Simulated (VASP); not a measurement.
Set up this calculation in VASP 6.6.1, as the native input.

```
Task                   : work function
Functional             : r2SCAN
Potentials or basis    : VASP PAW PBE potentials, release 64 (Na_pv, F)
Cutoff                 : 520 eV
k mesh                 : 8 × 8 × 1
Occupations            : gaussian, width 0.03 eV
Spin                   : no spin polarisation
Dipole correction      : yes
Further INCAR settings : ALGO = Normal; EDIFF = 1e-06
```

The structure of NaF lies in POSCAR:

```
NaF                                     
1.0
    3.2333023300      0.0000000000      0.0000000000
    0.0000000000      3.2333023300      0.0000000000
    0.0000000000      0.0000000000     20.8588700000
  Na              F             
     4     4
Direct
     1.0000000000000000    1.0000000000000000    0.3357267643222173
     0.5000000000000000    0.5000000000000000    0.4450527479372655
     1.0000000000000000    0.0000000000000000    0.5549472520627347
     0.5000000000000000    0.5000000000000000    0.6642732356777827
     0.5000000000000000    0.5000000000000000    0.3348560349194320
     0.0000000000000000    1.0000000000000000    0.4451892483653946
     0.5000000000000000    0.5000000000000000    0.5548107516346052
     0.0000000000000000    0.0000000000000000    0.6651439650805681
```

The cell was built by a generator and needn't be a form met in nature.

These files were run (other wordings do the same):

INCAR

```
ALGO = Normal ; DIPOL = 0.5 0.5 0.500
EDIFF = 1E-6 ; ENCUT = 520
IDIPOL = 3 ; ISIF = 2
ISMEAR = 0 ; KPAR = 2
LASPH = T ; LCHARG = T
LDIPOL = T ; LMIXTAU = T
LREAL = F ; LVACPOTAV = T
LVHAR = T ; LWAVE = F
METAGGA = R2SCAN ; NELM = 100
PREC = Accurate ; SIGMA = 0.03
```

KPOINTS

```
k-points
0
Gamma
  8 8 1
```

Potentials or basis: VASP PAW PBE potentials, release 64 (Na_pv, F).

The run is started by

```console
$ cat potpaw_PBE.64/Na_pv/POTCAR potpaw_PBE.64/F/POTCAR > POTCAR
$ mpirun -np 2 vasp_std > vasp.out
```

It gave:

```
Largest force                          : 0.007 eV/Å
Band gap on the k mesh                 : 6.65 eV, direct
Ionisation potential of the upper face : 7.20 eV
```

Caveat: the PAW data sets were made with another functional, which shifts forces and pressure a little.

Wall time 6.5 min on 2 MPI ranks on Intel(R) Xeon(R) 6975P-C (Granite Rapids), on a shared host, peak memory 0.35 GiB a rank.
